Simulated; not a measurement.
input.yaml

```yaml
crystal:
  lattice:
    - [3.2252961171, 0.0, 0.0]
    - [0.0, 3.2252961171, 0.0]
    - [0.0, 0.0, 3.2252961171]
  atoms:
    - { symbol: Sb, position: [0.0, 0.0, 0.0] }
hamiltonian:
  xc: pbe
  pseudopotentials:
    kind: paw
    paw:
      Sb: "pseudopotentials/Sb.paw"
basis:
  ecutwfc: 420
  fft_grid_basis: typed
kpoints:
  mp_grid: { grid: [11, 11, 11], shift: [0, 0, 0] }
magnetization:
  spin_polarized: false
scf:
  occupations: { method: fermi_dirac, width: 0.1 }
  lower_state_search: "off"
output:
  stress: true
```

Output

```
Engine: dft, x86_64-unknown-linux-gnu
Pseudopotentials: kind: paw
Pseudopotential: Sb, paw, valence charge 15, recommended cutoff 420 eV (normal) 
Functional definition: PBE
  parameter kappa = 0.804
  parameter beta = 0.06672455060314922
  exchange = pbe_x(kappa = kappa, mu = beta*pi^2/3)
  correlation = pbe_c(beta = beta)
Crystal: 1 atoms, lattice volume = 33.551 Å³
Basis set: ecut = 420 eV, 691 PW (Γ)
Bands: 12, of which v1, the nominal top of the filled ones, is band 8 counted from 1 (7 counted from 0)
Symmetry: 48 space group operations
Space group: Pm-3m (ITA 221), of the structure as read, at distance tolerance 3.2e-5 Å
k-points: 56 of 1331
Non-local potential: Sb, projectors of the file, l = 0: 2, l = 1: 2, l = 2: 2, l = 3: 2
PAW form: soft (Blöchl's): semilocal exchange-correlation on the pseudo side does not see the compensation charge
PAW one-centre angular grid: Sb, 590 points (default); XC on 64 Gauss nodes
Initial density: superposition of atomic densities (neutral atoms: chi_scale 0, normalization atom), corrected by the library's trained network
Initial wavefunctions: pseudopotential atomic-orbital guess
Functional: x = pbe(κ = 0.804, μ = 0.2195149727645171), c = pbe(β = 0.06672455060314922)
SCF iter   1: F=—  HF=-6484.384726 eV  |F-HF|=—  |Δ(HF+E_count)|=         —  Δρ=5.77e-4  dr2=8.44e-5  ethr=1.77e-3  ⟨swp⟩=5.2  Hψ=3982  notcnv=0
SCF iter   2: F=—  HF=-6484.383985 eV  |F-HF|=—  |Δ(HF+E_count)|=   7.41e-4  Δρ=3.20e-4  dr2=2.74e-5  ethr=5.63e-7  ⟨swp⟩=2.8  Hψ=1611  notcnv=0
SCF iter   3: F=—  HF=-6484.384048 eV  |F-HF|=—  |Δ(HF+E_count)|=   6.26e-5  Δρ=1.35e-4  dr2=5.65e-6  ethr=1.83e-7  ⟨swp⟩=3.0  Hψ=1107  notcnv=0
SCF iter   4: F=—  HF=-6484.384058 eV  |F-HF|=—  |Δ(HF+E_count)|=   1.07e-5  Δρ=5.62e-5  dr2=6.70e-7  ethr=3.77e-8  ⟨swp⟩=2.0  Hψ=809  notcnv=0
iter 5 did not close the SCF: its close was put off for the readings that it lacked (scf_convergence_deferred on its scf_iter line)
SCF iter   5: F=-6484.384058 eV  HF=-6484.384058 eV  |F-HF|=8.03e-10  |Δ(HF+E_count)|=   3.94e-7  Δρ=2.93e-6  dr2=2.10e-9  ethr=4.47e-9  ⟨swp⟩=2.0  Hψ=1080  notcnv=0
SCF iter   6: F=-6484.384058 eV  HF=-6484.384058 eV  |F-HF|=1.46e-11  |Δ(HF+E_count)|=   2.04e-9  Δρ=2.06e-7  dr2=1.42e-11  ethr=1.40e-11  ⟨swp⟩=1.9  Hψ=2113  notcnv=0
SCF 1 converged in 6 iterations: F = -6484.384058 eV  dr2 = 1.42e-11
SCF converged after 6 iterations
Free energy (F): -6484.384058 eV
Harris-Foulkes:  -6484.384058 eV  (|F-HF|=1.46e-11)
Internal energy: -6484.360627 eV  (E = F + TS)
E sigma→0 (E₀):  -6484.372342 eV
Entropy (-TS):   -0.023431 eV (-23.431 meV/atom)
Fermi energy:    8.220258 eV
--- Per-component energies (eV) ---
  E_band       = -189.741271
  E_kinetic    = 205.033977
  E_local      = -1659.261709  (includes V_loc(G=0)·N_el)
  E_nonlocal   = 361.594279
  E_hartree    = 745.720177
  E_xc         = -137.563905
  E_vxc        = -95.043829  (∫ρ·V_xc dr)
  E_paw        = -4574.802277  (= ΣΔE_a)
  E_vpaw       = -493.504348  (= ΣTr[D̂ρ^β])
  E_aug_tail   = -0.000002  (compensation charges beyond the density's cutoff)
  E_ewald      = -1425.081167
  E_smearing   = -0.023431  (= −TS)
  E_closure    = 0.000000  (closes the sum)
  Σ components = -6484.384058   (vs F -6484.384058, Δ=0.00e0)
--- Stress (GPa, compression-positive) ---
       -4.426000      -0.000000       0.000000
        0.000000      -4.426000       0.000000
        0.000000       0.000000      -4.426000
  P = ⅓ Tr σ = -4.4260 GPa (-44.260 kbar)
```

Launched by

```sh
dft run input.yaml --threads 1 --pin off --max-ram 3584MiB --backend cpu --events-out ev --progress --plain --runs-dir out
```

On 1 thread of Intel(R) Xeon(R) Platinum 8259CL CPU @ 2.50GHz (Skylake/Cascade Lake) (shared host) this took about 1.4 s of wall time and 1.4 s of CPU time.
